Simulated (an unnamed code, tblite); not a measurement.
SrTe: GFN2-xTB, run from Python

These are simulated results from tblite 0.8.0, not measurements. The cell was built from a prototype and was relaxed with r2SCAN in plane waves (unnamed code). Not every such cell is a known phase. All runs are without spin polarisation.

The symmetry is F-43m (No. 216, cubic); a = 7.450 Å in the conventional setting, 51.68 Å³ an atom. Sr is surrounded by 4 Te at 3.23 Å; Te is surrounded by 4 Sr at 3.23 Å.

tblite solves periodic systems at the zone centre alone, so the script builds a cluster of 2×2×2 conventional cells (64 atoms), which folds in a coarse mesh of k points.

The script, run.py:

```python
import json
from ase import Atoms
from ase.build import make_supercell
from ase.units import Bohr, GPa, Hartree
from tblite.interface import Calculator

atoms = Atoms(['Sr', 'Te'],
              cell=[[0.0, 3.724832, 3.724832], [3.724832, 0.0, 3.724832], [3.724832, 3.724832, 0.0]],
              scaled_positions=[[-0.0, 0.0, 0.0], [0.25, 0.25, 0.25]],
              pbc=True)
cluster = make_supercell(atoms, [[-2, 2, 2], [-2, -2, 2], [2, -2, 2]])
calc = Calculator('GFN2-xTB', cluster.numbers, cluster.positions / Bohr, lattice=cluster.cell[:] / Bohr, periodic=cluster.pbc)
calc.set('temperature', 0.02 / Hartree)
calc.set('max-iter', 150)
res = calc.singlepoint()
levels = res.get('orbital-energies') * Hartree
nv = round(res.get('orbital-occupations').sum() / 2)
cells = len(cluster) // len(atoms)
out = {'energy_per_cell': res.get('energy') * Hartree / cells, 'homo': levels[nv - 1], 'lumo': levels[nv],
       'stress': (-res.get('virial') * Hartree / cluster.get_volume() / GPa).tolist(), 'charges': res.get('charges')[:len(atoms)].tolist(), 'electrons': 2 * nv / cells}
json.dump(out, open('results.json', 'w'))
for key, value in out.items():
    print(key, value)
```

Command: `python run.py`.

Output:

```
------------------------------------------------------------
  cycle        total energy    energy error   density error
------------------------------------------------------------
      1     -96.79787393525  -9.6970092E+01   4.6682789E-01
      2     -5.280694364262   9.1517180E+01   6.5216611E-01
      3     -98.03106931755  -9.2750375E+01   3.2298152E-01
      4     -115.1368186145  -1.7105749E+01   1.8846867E-01
      5     -116.8529716513  -1.7161530E+00   8.5898771E-02
      6     -116.1885294006   6.6444225E-01   1.2496352E-01
      7     -116.7937699041  -6.0524050E-01   6.2226475E-02
      8     -117.1334834935  -3.3971359E-01   2.1654880E-02
      9     -117.1540364634  -2.0552970E-02   1.0241010E-02
     10     -117.1550219002  -9.8543675E-04   9.8766011E-03
     11     -117.1564603960  -1.4384958E-03   8.2649853E-03
     12     -117.1536749779   2.7854181E-03   5.9518887E-03
     13     -117.1569826862  -3.3077083E-03   3.4423774E-03
     14     -117.1580107276  -1.0280415E-03   2.6461245E-03
     15     -117.1575906081   4.2011952E-04   3.1486465E-03
     16     -117.1572814231   3.0918500E-04   3.0669914E-03
     17     -117.1581438248  -8.6240167E-04   1.2108580E-03
     18     -117.1582370242  -9.3199352E-05   4.6602971E-04
     19     -117.1582555655  -1.8541351E-05   3.0297620E-04
     20     -117.1582660622  -1.0496740E-05   1.9390201E-04
     21     -117.1582656236   4.3860386E-07   2.0129998E-04
     22     -117.1582565850   9.0386513E-06   2.9803731E-04
     23     -117.1582641325  -7.5475514E-06   2.1662538E-04
     24     -117.1582693921  -5.2595969E-06   1.3075841E-04
     25     -117.1582637980   5.5941388E-06   2.0144269E-04
     26     -117.1582658820  -2.0839822E-06   1.5958071E-04
     27     -117.1582688688  -2.9868437E-06   8.7038178E-05
     28     -117.1582697087  -8.3983031E-07   4.4753267E-05
     29     -117.1582699105  -2.0182809E-07   1.7251404E-05
------------------------------------------------------------

energy_per_cell -99.62621589003537
homo -7.597636712615141
lumo -7.3546437510013645
stress [[-0.3958564835168492, -1.594263530990948e-06, 1.5943246475087674e-06], [-1.594263530950928e-06, -0.3958564835172009, 1.5941715212417003e-06], [1.5943246474379612e-06, 1.594171521239299e-06, -0.3958564835169606]]
charges [0.2793272897607091, -0.27932550228378156]
electrons 8.0
```

The cycle table is in hartree for the whole cluster, and the lines after it are in eV (the energy for one cell). The printed stress is in GPa and positive in compression, and the pressure is its mean diagonal.

GFN2-xTB gives a gap of 0.24 eV. On the same cell, plane-wave PBE (unnamed code, 6×6×6 k points and the special points) gives a gap of 2.77 eV and r2SCAN a gap of 3.23 eV; on shared hosts these took about 7.4 and 17 core-seconds on the 2-atom cell. Spin-orbit coupling, left out in all these runs, can cut or reorder the gap by tenths of an eV, up to about 1 eV with Pb or Bi. xTB was fitted to molecules, so gaps, charges and pressures of solids can be far off, and the gap also depends on the size of the cluster.

The same script was run on cells scaled at fixed shape and fractional coordinates:

| volume (Å³/atom) | energy (meV/atom) | pressure (GPa, positive in compression) | gap (eV) |
| --- | --- | --- | --- |
| 45.48 | 21.5 | 1.82 | 0.64 |
| 48.58 | 0.3 | 0.47 | 0.41 |
| 51.68 | 0.0 | -0.40 | 0.24 |
| 54.78 | 13.5 | -0.95 | 0.12 |
| 57.88 | 35.6 | -1.32 | 0.06 |

A Birch-Murnaghan fit puts the minimum at 50.12 Å³/atom, 3.0 % below the given cell, with a bulk modulus of 14 GPa at fixed shape.

xTB was fitted mostly to molecules, and a small cluster samples few k points, so gaps, pressures and kinks along a curve can be far from a solid's.

Spin-orbit coupling is left out, which matters wherever the heavy atoms make up the band edges.
